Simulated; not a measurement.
Method: DFT PBE, scalar-relativistic, plane waves, PAW. All cells share a 420 eV cutoff and Γ-centred k meshes spaced at most about 0.3 Å⁻¹ (about 0.25 or finer for metals, 2π included). Spin is collinear.

Temperature and zero-point effects are left out.

Two forms of Sr₂AlO₃ were relaxed alike.

A. (parallel moments up to 0.3 μB)

```yaml
crystal:
  lattice:
    - [6.14122, 0.00000, 0.00000]
    - [-3.07061, 5.31845, 0.00000]
    - [0.00000, 0.00000, 3.46591]
  atoms:
    - { symbol: Sr, position: [0.33333, 0.66667, 0.00000] }
    - { symbol: Sr, position: [0.66667, 0.33333, 0.00000] }
    - { symbol: Al, position: [0.00000, 0.00000, 0.50000] }
    - { symbol: O, position: [0.50000, 0.00000, 0.50000] }
    - { symbol: O, position: [0.00000, 0.50000, 0.50000] }
    - { symbol: O, position: [0.50000, 0.50000, 0.50000] }
```

B. (parallel moments up to 0.4 μB)

```yaml
crystal:
  lattice:
    - [6.46462, 0.00000, 0.00000]
    - [-3.23231, 5.59852, 0.00000]
    - [0.00000, 0.00000, 3.32704]
  atoms:
    - { symbol: Sr, position: [0.33333, 0.66667, 0.00000] }
    - { symbol: Sr, position: [0.66667, 0.33333, 0.00000] }
    - { symbol: Al, position: [0.00000, 0.00000, 0.00000] }
    - { symbol: O, position: [0.50000, 0.00000, 0.50000] }
    - { symbol: O, position: [0.50000, 0.50000, 0.50000] }
    - { symbol: O, position: [0.00000, 0.50000, 0.50000] }
```

Question: Which form is favoured at zero pressure, and by what margin per atom?

Answer: A is lower, by 133 meV/atom. A has space group P6/mmm (No. 191), 18.9 Å³/atom and no gap on its mesh; B has space group P6/mmm (No. 191), 20.1 Å³/atom and no gap. Counting O atoms around Al and Sr (those within 1.25 times the shortest such distance or 1.15 times the sum of covalent radii, 1.27 where that leaves under three; the shortest distance is added where it exceeds 1.18 times the sum of covalent radii), A has Sr 6, Al 6 from 3.1 Å and B has Sr 6, Al 12 from 3.6 Å. The denser one is the lower, and pressure would at first widen the difference. Both come from invented guesses. The lowest form computed isn't among them: it has Sr and Al ordered on rock salt sites, space group P-3m1 (No. 164), 14.0 Å³/atom and lies 0.68 eV/atom below the best shown.

Another magnetic order may lie lower. Cells relaxed within their symmetry can be saddle points. Some types were kept out of the candidates beforehand, so the set may lack a known form.
